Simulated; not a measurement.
# AlAs (F-43m): exact exchange against the cheap answer (a further series), part 1 of 3

Aim: see how the gap and pressure of AlAs (F-43m) move with the amount and range of exact exchange, and what each run costs.

Method: DFT at several levels, plane waves, PAW.

**Experimental background.**

From a printed reference work, data compilation, for a bulk crystal of AlAs at 4 K: band gap 2.229 ± 0.001 eV (an exciton energy, a little under the gap).

How close the calculation comes is told below.

### Step 1. Starting point

It takes space group F-43m (No. 216, cubic). The conventional cell has a = 5.661 Å, b = 5.661 Å, c = 5.661 Å, α = 90.00°, β = 90.00°, γ = 90.00°. Al (site symmetry -43m) has 4 As at 2.45 Å in its first shell of neighbours. As (site symmetry -43m) has 4 Al at 2.45 Å in its first shell of neighbours.

Coordinates:

```cif
data_structure
_symmetry_space_group_name_H-M 'F-43m'
_symmetry_Int_Tables_number 216
_cell_length_a 5.6608
_cell_length_b 5.6608
_cell_length_c 5.6608
_cell_angle_alpha 90.000
_cell_angle_beta 90.000
_cell_angle_gamma 90.000
_cell_volume 181.40
loop_
_atom_site_label
_atom_site_type_symbol
_atom_site_symmetry_multiplicity
_atom_site_Wyckoff_symbol
_atom_site_fract_x
_atom_site_fract_y
_atom_site_fract_z
_atom_site_occupancy
Al1 Al 4 a 0.00000 0.00000 0.00000 1
As1 As 4 c 0.25000 0.25000 0.25000 1
```

At PBE, an earlier run found 2.59 GPa for this cell of 22.675 Å³/atom (8×8×8 mesh), mesh gap 1.44 eV.

The cell stays fixed from here on.

Levels to run, all on a 4×4×4 mesh: HSE06 form (fraction 0.15, screening 0.5 Å⁻¹); PBE0 form (fraction 0.4); PBE0 form (fraction 0.5). Hardware: 4 threads of Arm Neoverse V1, shared host.

An earlier series ran PBE on this mesh: volume 22.675 Å³/atom, pressure 2.88 GPa, mesh gap 1.42 eV.

### Step 2. HSE06 form (fraction 0.15, screening 0.5 Å⁻¹)

The input, input.yaml:

```yaml
crystal:
  lattice:
    - [0.0, 2.83040004, 2.83040004]
    - [2.83040004, 0.0, 2.83040004]
    - [2.83040004, 2.83040004, 0.0]
  atoms:
    - { symbol: Al, position: [0.0, 0.0, 0.0] }
    - { symbol: As, position: [0.75, 0.75, 0.75] }
basis:
  ecutwfc: 420
  ecutrho_ratio: 4
kpoints:
  mp_grid: { grid: [4, 4, 4] }
hamiltonian:
  xc: { preset: hse06, exx: { coeff: 0.15, omega: 0.5 } }
scf:
  occupations: { method: gaussian, width: 0.05 }
  n_extra_bands: 9
output:
  forces: true
  stress: true
  eigenvalues: true
  populations: true
  dos: { projected: true, de: 0.02 }
```

On the command line:

```sh
dft run input.yaml --threads 4 --pin off --max-ram 8192MiB --backend cpu --events-out ev --progress --plain --runs-dir out
```

The log of the run:

```text
Warning: output.stress: scf.convergence.dr2_threshold = 1e-7 eV (the SCF's general default) is looser than the 2e-10 eV advised for a printed stress (1e-10 eV for each atom of the cell: 2). What an SCF threshold leaves in a stress goes as its square root, and in the free energy as the threshold itself, and one threshold admits the most on a small cell: of the crystals measured, under no hybrid functional and no lock of the moments, on runs that ended without the residual-converged pass, on stresses that held no estimate of that error, the worst erred by over 100 MPa in a component at 1e-7 eV an atom and by under 5 at 1e-10. Set scf.convergence.dr2_threshold to 2e-10 eV or tighter. The threshold is an SCF's pass mark: one that does not reach it within its budget of iterations ends unconverged, or closes short of it on a stop that the run arms, and scf.convergence.dr2_threshold's page says what that costs each kind of run
Warning: output.stress: scf.exx.energy_threshold = 1e-6 eV is looser than the 2e-8 eV advised for a stress under a hybrid functional (1e-8 eV for each atom of the cell: 2). Every SCF of the exchange loop can meet its threshold on dr2 while the loop round them stops early: no threshold on dr2 bounds what that leaves in the stress. Set scf.exx.energy_threshold to 2e-8 eV or tighter. The threshold is the loop's pass mark: a loop that does not reach it within its budget of cycles ends unconverged, and scf.exx.energy_threshold's page has the law
Warning: RAYON_NUM_THREADS=4 ignored (pool sized by the plan → 4); use --threads N
scf.n_extra_bands = 9 over 9 filled bands (N_el = 18.0): the run solves 18 bands
Engine: dft, aarch64-unknown-linux-gnu
Pseudopotentials: kind: paw
Pseudopotential: Al, paw, valence charge 3, recommended cutoff 420 eV (normal), Al.paw
Pseudopotential: As, paw, valence charge 15, recommended cutoff 420 eV (normal), As.paw
Functional definition: unnamed
  parameter a_1 = 0.15
  parameter omega_1 = 0.5/angstrom
  exchange = pbe_x + (-a_1)*pbe_x_sr(omega_1) + a_1*exact_x_sr(omega_1)
  correlation = pbe_c
Crystal: 2 atoms, lattice volume = 45.350 Å³
Basis set: ecut = 420 eV, 893 PW (Γ), exchange–correlation on 54×54×54 points (8 copies of the dense FFT grid, shifted against one another)
Bands: 18, of which v1, the nominal top of the filled ones, is band 9 counted from 1 (8 counted from 0)
Symmetry: 24 space group operations
Space group: F-43m (ITA 216), of the structure as read, at distance tolerance 3.6e-5 Å
k-points: 8 of 64 (time reversal used)
Non-local potential: Al, projectors of the file, l = 0: 2, l = 1: 2, l = 2: 1
Non-local potential: As, projectors of the file, l = 0: 2, l = 1: 2, l = 2: 3, l = 3: 1
PAW form: soft (Blöchl's): semilocal exchange-correlation on the pseudo side does not see the compensation charge
PAW frozen core: Al, regenerated for the run's functional, and the local potential with it (the file was generated under x = pbe(κ = 0.804, μ = 0.2195149727645171), c = pbe(β = 0.06672455060314922))
PAW frozen core: As, regenerated for the run's functional, and the local potential with it (the file was generated under x = pbe(κ = 0.804, μ = 0.2195149727645171), c = pbe(β = 0.06672455060314922))
PAW one-centre angular grid: Al, 110 points (default); XC on 64 Gauss nodes
PAW one-centre angular grid: As, 590 points (default); XC on 64 Gauss nodes
Initial density: superposition of atomic densities (neutral atoms: chi_scale 0, normalization atom), corrected by the library's trained network
Initial wavefunctions: pseudopotential atomic-orbital guess
Functional: x = pbe(κ = 0.804, μ = 0.2195149727645171), c = pbe(β = 0.06672455060314922), warm-up for x = pbe(κ = 0.804, μ = 0.2195149727645171) + 0.15 (exact − pbe) at short range (hse, ω = 0.5 Å⁻¹), c = pbe(β = 0.06672455060314922)
SCF iter   1: F=—  HF=-5394.485294 eV  |F-HF|=—  |Δ(HF+E_count)|=         —  Δρ=6.62e-4  dr2=9.83e-5  ethr=1.77e-3  ⟨swp⟩=2.0  Hψ=1003  notcnv=0
preconditioner: auto → none  [insulator: Δε(μ)=1.419 eV  Ē_g=13.546 eV  σ=0.050 eV  W_gap=1.00  n_scr=14 (ndim 8)  ℏωp=15.6 eV  f_vac=0.006  D(μ)=0.00/eV (n_scr^D=0)]
SCF iter   2: F=-5394.485428 eV  HF=-5394.485385 eV  |F-HF|=4.29e-5  |Δ(HF+E_count)|=   9.14e-5  Δρ=3.10e-4  dr2=1.97e-5  ethr=5.46e-7  ⟨swp⟩=3.0  Hψ=294  notcnv=0
SCF 1 stopped early in 2 iterations: F = -5394.485428 eV  dr2 = 1.97e-5
Initial density: handed on by an earlier stage of this run
Initial wavefunctions: those handed on with the density
Functional: x = pbe(κ = 0.804, μ = 0.2195149727645171) + 0.15 (exact − pbe) at short range (hse, ω = 0.5 Å⁻¹), c = pbe(β = 0.06672455060314922)
Exchange kernel: α = 0.1500, screened, ω = 0.5000 Å⁻¹, Wigner–Seitz truncation, v(0) = 180.9513 eV·Å³, q-mesh 4×4×4, nearest image of the exchange supercell L = 16.01 Å, pair-density grid 15×15×15, without the augmentation charges, whose exchange is taken in its separable form by FFT convolution over the k-point mesh (sized by the pseudopotential files, 24×24×24 at the most), smooth part of the exact exchange by density-matrix convolution
Frozen-core exchange: fock
SCF iter   1: F=—  HF=-5395.421866 eV  |F-HF|=—  |Δ(HF+E_count)|=         —  Δρ=2.45e-3  dr2=1.64e-3  ethr=1.09e-6  ⟨swp⟩=5.8  Hψ=634  notcnv=0
preconditioner: auto → none  [insulator: Δε(μ)=1.595 eV  Ē_g=14.019 eV  σ=0.050 eV  W_gap=1.00  n_scr=14 (ndim 8)  ℏωp=15.6 eV  f_vac=0.006  D(μ)=0.00/eV (n_scr^D=0)]
SCF iter   2: F=—  HF=-5395.419149 eV  |F-HF|=—  |Δ(HF+E_count)|=   2.72e-3  Δρ=1.19e-3  dr2=4.59e-4  ethr=1.09e-6  ⟨swp⟩=4.0  Hψ=403  notcnv=0
SCF iter   3: F=—  HF=-5395.419093 eV  |F-HF|=—  |Δ(HF+E_count)|=   5.66e-5  Δρ=5.37e-4  dr2=5.40e-5  ethr=1.09e-6  ⟨swp⟩=2.9  Hψ=232  notcnv=0
SCF iter   4: F=—  HF=-5395.419461 eV  |F-HF|=—  |Δ(HF+E_count)|=   3.68e-4  Δρ=2.20e-4  dr2=8.33e-6  ethr=2.52e-7  ⟨swp⟩=4.0  Hψ=302  notcnv=0
iter 5 solved again at ethr=7.42e-10 eV; its pass at ethr=4.61e-8 eV (dr2=1.34e-7 eV) is discarded
SCF iter   5: F=-5395.419457 eV  HF=-5395.419458 eV  |F-HF|=2.64e-7  |Δ(HF+E_count)|=   3.25e-6  Δρ=2.76e-5  dr2=1.71e-7  ethr=7.42e-10  ⟨swp⟩=4.5  Hψ=628  notcnv=0  defer=3
SCF 2 stopped early in 5 iterations: F = -5395.419457 eV  dr2 = 1.71e-7
hybrid outer 1: dexx = +4.019e-4 eV, tail = 3.31e-6 eV
Exchange kernel: α = 0.1500, screened, ω = 0.5000 Å⁻¹, Wigner–Seitz truncation, v(0) = 180.9513 eV·Å³, q-mesh 4×4×4, nearest image of the exchange supercell L = 16.01 Å, pair-density grid 15×15×15, without the augmentation charges, whose exchange is taken in its separable form by FFT convolution over the k-point mesh (sized by the pseudopotential files, 24×24×24 at the most), smooth part of the exact exchange by density-matrix convolution
Frozen-core exchange: fock
SCF iter   1: F=—  HF=-5395.419492 eV  |F-HF|=—  |Δ(HF+E_count)|=         —  Δρ=1.97e-5  dr2=6.59e-8  ethr=9.19e-8  ⟨swp⟩=3.1  Hψ=302  notcnv=0
preconditioner: auto → none  [insulator: Δε(μ)=1.590 eV  Ē_g=14.014 eV  σ=0.050 eV  W_gap=1.00  n_scr=14 (ndim 8)  ℏωp=15.6 eV  f_vac=0.008  D(μ)=0.00/eV (n_scr^D=0)]
SCF iter   2: F=-5395.419492 eV  HF=-5395.419492 eV  |F-HF|=2.86e-9  |Δ(HF+E_count)|=   1.76e-8  Δρ=1.97e-6  dr2=1.44e-9  ethr=3.50e-10  ⟨swp⟩=3.9  Hψ=314  notcnv=0
SCF 3 converged in 2 iterations: F = -5395.419492 eV  dr2 = 1.44e-9
  Residual-converged pass: ⟨swp⟩=3.0  Hψ=259  notcnv=0  max |occ|·‖R‖ = 2.4e-6 eV (tolerance 2.4e-6 eV)  dr2=1.47e-9  dr2_onsite=5.43e-9  max |Δocc| = 4.9e-119
hybrid outer 2: dexx = +9.886e-9 eV, tail = 1.41e-8 eV, Δε = 8.40e-4 eV (about 1.17e-4 eV left of the loop's levels)
hybrid SCF converged: 2 outer / 7 inner (+2 warm-up), last move |dexx| = 9.89e-9 eV, tail = 1.41e-8 eV
Stability not checked: this state was not tested for a lower state beside it, because the functional holds exact exchange (a hybrid, or Hartree-Fock), whose exchange loop this test does not read (fock_operator; see scf.lower_state_search)
Free energy (F): -5395.419492 eV
Frozen-core exchange: fock
Harris-Foulkes:  -5395.419492 eV  (|F-HF|=2.86e-9)
Internal energy: -5395.419492 eV  (E = F + TS)
E sigma→0 (E₀):  -5395.419492 eV
Fermi energy:    7.071671 eV
--- Per-component energies (eV) ---
  E_band       = -286.780293
  E_kinetic    = 126.828002
  E_local      = -2115.193602  (includes V_loc(G=0)·N_el)
  E_nonlocal   = -660.514550
  E_hartree    = 1132.626508
  E_xc         = -108.970934
  E_vxc        = -98.702143  (∫ρ·V_xc dr)
  E_exx        = -33.379162  (= α·E_x^exact, valence–valence)
  E_paw        = -2279.980039  (= ΣΔE_a)
  E_vpaw       = 262.306269  (= ΣTr[D̂ρ^β])
  E_aug_tail   = 0.000006  (compensation charges beyond the density's cutoff)
  E_ewald      = -1456.336038
  E_core_change = -0.499682  (= ΣΔE_core)
  E_smearing   = -0.000000  (= −TS)
  E_closure    = 0.000000  (closes the sum)
  Σ components = -5395.419492   (vs F -5395.419492, Δ=-9.09e-13)
--- Forces (eV/Å), atoms counted from 1 ---
  atom   1  Al    -0.00000000     0.00000000     0.00000000
  atom   2  As     0.00000000     0.00000000     0.00000000
  max |Σ_I F_I| component: 2.69e-16 eV/Å
--- Stress (GPa, compression-positive) ---
        2.256390       0.000000      -0.000000
        0.000000       2.256390       0.000000
       -0.000000       0.000000       2.256390
  P = ⅓ Tr σ = 2.2564 GPa (22.564 kbar)
--- Band table (eV; the first three rows and the last of 8) ---
  k-point 0: bands = ["-29.8623", "-29.8623", "-29.8623", "-29.8514", "-29.8514", "-6.0490", "6.2764", "6.2764", "6.2764", "8.6125", "10.7932", "10.7932", "10.7932", "15.4467", "15.5771", "15.5771", "18.0191", "18.0191"]
  k-point 1: bands = ["-29.8621", "-29.8618", "-29.8618", "-29.8513", "-29.8513", "-5.4417", "2.8178", "5.7855", "5.7855", "9.1264", "11.4278", "11.4278", "13.0302", "14.8532", "14.8532", "15.9574", "19.0268", "21.6934"]
  k-point 2: bands = ["-29.8620", "-29.8614", "-29.8614", "-29.8512", "-29.8512", "-4.5558", "0.5436", "5.4281", "5.4281", "8.6346", "11.1774", "11.1774", "14.2882", "17.8473", "18.1720", "18.1720", "18.7789", "18.7789"]
  k-point 7: bands = ["-29.8620", "-29.8615", "-29.8604", "-29.8516", "-29.8508", "-3.9415", "1.0308", "3.0191", "3.3890", "10.7924", "12.2026", "12.2661", "12.5580", "17.2610", "19.0476", "19.2454", "20.7026", "22.9031"]
--- Löwdin populations: 2 sites ---
  site symbol       q [e]
     0     Al      2.5692
     1     As     15.3777
  spilling = 0.002952 (of n_electrons = 18.000000)
```

Run time: 4.6 s. Hardware: 4 threads of Arm Neoverse V1, shared host; peak memory 0.62 GiB.

In short: volume 22.675 Å³/atom, pressure 2.26 GPa, gap on the mesh 1.59 eV.

States per cell in windows of 1 eV (zero at the valence-band top), total and by projection:

| from | to | total | As 4p | Al 3p | Al 3s |
| --- | --- | --- | --- | --- | --- |
| -7 | -6 | 0.00 | 0.00 | 0.00 | 0.00 |
| -6 | -5 | 1.07 | 0.59 | 0.09 | 0.35 |
| -5 | -4 | 0.60 | 0.34 | 0.06 | 0.16 |
| -4 | -3 | 0.49 | 0.30 | 0.09 | 0.06 |
| -3 | -2 | 1.56 | 1.00 | 0.47 | 0.06 |
| -2 | -1 | 1.72 | 1.24 | 0.45 | 0.01 |
| -1 | 0 | 0.56 | 0.44 | 0.11 | 0.00 |
| 0 | 1 | 0.00 | 0.00 | 0.00 | 0.00 |
| 1 | 2 | 0.01 | 0.00 | 0.01 | 0.00 |
| 2 | 3 | 1.22 | 0.12 | 0.53 | 0.27 |
| 3 | 4 | 0.82 | 0.15 | 0.34 | 0.13 |
| 4 | 5 | 0.54 | 0.11 | 0.18 | 0.09 |

(Continued in part 2 of 3.)
